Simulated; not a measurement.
Theory: DFT PBE, scalar-relativistic, plane waves, PAW. All cells share a 420 eV cutoff and Γ-centred k meshes spaced at most about 0.3 Å⁻¹ (about 0.25 or finer for metals, 2π included). No spin polarisation.

Temperature and zero-point effects are left out. Both are relaxed sheets, periodic along a and b.

Two forms of GaAs were relaxed alike.

A.

```yaml
crystal:
  periodic: [true, true, false]
  lattice:
    - [4.09332, 0.00000, 0.00000]
    - [-2.04666, 3.54492, 0.00000]
    - [0.00000, 0.00000, 23.80000]
  atoms:
    - { symbol: Ga, position: [0.33333, 0.66667, 0.29412] }
    - { symbol: As, position: [0.00000, 0.00000, 0.29412] }
```

B.

```yaml
crystal:
  periodic: [true, true, false]
  lattice:
    - [5.09337, 0.00000, 0.00000]
    - [0.00000, 5.09337, 0.00000]
    - [0.00000, 0.00000, 24.65723]
  atoms:
    - { symbol: Ga, position: [0.50000, 0.00000, 0.31255] }
    - { symbol: Ga, position: [0.00000, 0.50000, 0.29579] }
    - { symbol: As, position: [0.00000, 0.00000, 0.30417] }
    - { symbol: As, position: [0.50000, 0.50000, 0.30417] }
```

Question: Which form is favoured at zero pressure, and by what margin per atom?

Answer: A is lower, by 211 meV/atom. A has layer group p-6m2 (No. 78), 7.3 Å²/atom and no gap on its mesh; B has layer group p4/nmm (No. 64), 6.5 Å²/atom and no gap. Counting As atoms around Ga (those within 1.25 times the shortest such distance or 1.15 times the sum of covalent radii), A has Ga 3 and B has Ga 4. Even the lower one lies +0.11 eV/atom against the reference forms of the elements (uncorrected), so neither is stable at this level. Both come from invented guesses. The lowest form computed isn't among them: it has layer group p-3m1 (No. 72), 3.5 Å²/atom and lies 94 meV/atom below the best shown.

Cells relaxed within their symmetry can be saddle points. Some types were kept out of the candidates beforehand, so the set may lack a known form.
